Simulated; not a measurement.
# Computed properties of Sr3SnO (antiperovskite)

All numbers come from an electronic-structure code. Non-magnetic throughout. Whether this structure exists isn't addressed.

The cell is Sr3SnO built on the antiperovskite prototype; cell and atoms were relaxed with r2SCAN. It is cubic, Pm-3m (No. 221); conventional cell a = 5.147 Å, 27.27 Å³ an atom. Sn has 12 Sr at 3.64 Å; O has 6 Sr at 2.57 Å; Sr has 2 O at 2.57 Å and 4 Sn at 3.64 Å.

```
Sn O Sr
1.0
     5.14702    0.00000    0.00000
     0.00000    5.14702    0.00000
     0.00000    0.00000    5.14702
Sn O Sr
1 1 3
Cartesian
  0.0000 0.0000 0.0000
  2.5735 2.5735 2.5735
  2.5735 2.5735 0.0000
  2.5735 0.0000 2.5735
  0.0000 2.5735 2.5735
```

Relaxed lattice by functional, symmetry kept:
```json
{"functional": "PBE", "k mesh": "6×6×6", "a (Å)": "5.173", "volume (Å³/atom)": "27.68"}
{"functional": "r2SCAN", "k mesh": "4×4×4", "a (Å)": "5.147", "volume (Å³/atom)": "27.27"}
{"functional": "PBEsol", "k mesh": "4×4×4", "a (Å)": "5.092", "volume (Å³/atom)": "26.40"}
{"functional": "LDA", "k mesh": "4×4×4", "a (Å)": "5.024", "volume (Å³/atom)": "25.36"}
```

Band edges at fixed r2SCAN geometry:
```tsv
level	k mesh	gap (eV)	kind	edges	least direct gap (eV)	rough cost
LDA	6×6×6	none (overlap 0.19)	–	–	–	5 core-seconds
PBE	6×6×6	none (overlap 0.14)	–	–	–	9 core-seconds
PBE+SOC	6×6×6	0.04	direct	Γ–X (0.20)	0.04	40 core-seconds
r2SCAN	6×6×6	0.05	direct	Γ	0.05	15 core-seconds
HSE06	4×4×4	0.20	direct	Γ	0.20	2.7 core-minutes
```
All runs use a smearing of 0.02 eV.
Wave cutoffs: 420 eV, 500 eV (r2SCAN).
Points off the special ones are mesh points or PBE's searched band edges, reused at the other levels.
Costs come from shared machines and give only the order; PBE's includes the band path. The runs had 4 threads of AMD EPYC 7R43 64-Core Processor (Zen 3), on a shared host.

HSE06 gives a direct gap of 0.20 eV at Γ. PBE+SOC gives a direct gap of 0.04 eV at Γ–X (0.20 of the way from Γ). (This is within a few times the smearing of 0.02 eV, so the filling near the edges can be smeared.)

The levels disagree on the kind of gap: direct with PBE+SOC, r2SCAN, HSE06; no gap with LDA, PBE.

Only the levels marked +SOC include spin-orbit coupling.

Overlapping bands make a metal at that level, for which these meshes are coarse; small forces, stresses and energy differences are uncertain. A small overlap in a semilocal functional can be an artefact that a hybrid or GW lifts.

The meshes of the hybrids are coarse, so their gaps aren't converged to the digits shown.
